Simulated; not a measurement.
AgI built on the rocksalt prototype, relaxed with r2SCAN: space group Fm-3m (No. 225), cubic; conventional cell a = 6.125 Å, 28.72 Å³ an atom. Ag is surrounded by 6 I at 3.06 Å; I is surrounded by 6 Ag at 3.06 Å. The primitive cell holds 2 atoms in 57.45 Å³. No magnetic order and no zero-point or thermal motion; the cell was built from a prototype and may be hypothetical.

Computed values: PBE gives a gap of 0.68 eV and PBE0 (25 % exact exchange) 2.49 eV; one over PBE's mean ε∞ is 0.133. HSE06+SOC (4×4×4) gives a least gap of 1.53 eV and a least direct gap of 3.05 eV. r2SCAN's ε∞ is 6.46.

**Question.** What is the density?

**Answer.** The cell holds 1 Ag, 1 I: M = 1×107.868 + 1×126.904 = 234.77 u in V = 57.45 Å³. ρ = 1.66054 × M/V = 1.66054 × 234.77/57.45 = 6.786 g/cm³, for the static r2SCAN lattice.

**Question.** Taking the gap as linear in the share of unscreened exchange, estimate the gap of the hybrid whose share is 1/ε∞.

**Answer.** The slope is (2.49 − 0.68)/0.25 = 7.24 eV per unit share, so E_g ≈ 0.68 + 7.24 × 0.133 = 1.64 eV. The run with that share gives 1.62 eV (6×6×6 mesh), -0.02 eV from the straight line.

**Question.** At what wavelength does absorption set in by HSE06+SOC, excitons left aside?

**Answer.** λ = 1239.84 eV nm/E: 810 nm for the least gap, where it needs phonons and is weak, and 407 nm for direct transitions.

**Question.** What refractive index and reflectivity at normal incidence follow, below the gap and above the phonons?

**Answer.** n = √6.46 = 2.542; R = ((n − 1)/(n + 1))² = (1.542/3.542)² = 18.9 % a face.

Only the levels marked +SOC include spin-orbit coupling.

The meshes of the hybrids are coarse, so their gaps aren't converged to the digits shown.

Cost: 9 timed runs behind this (inputs of 2 atoms) took 2.4 s to 4.4 min of wall time each (median 37 s), on 2 threads of Arm Neoverse N1. For example: PBE band structure, 3.3 s; PBE relaxation, 5 s; r2SCAN relaxation, 10 s; PBE0 single point, 2.6 min. Launch command: `dft run input.yaml --threads 2 --pin off --max-ram 2211MiB --backend cpu --events-out ev --progress --plain --runs-dir out`. Each time covers all that its run computed. The hosts were shared with other jobs. The program was a development build.
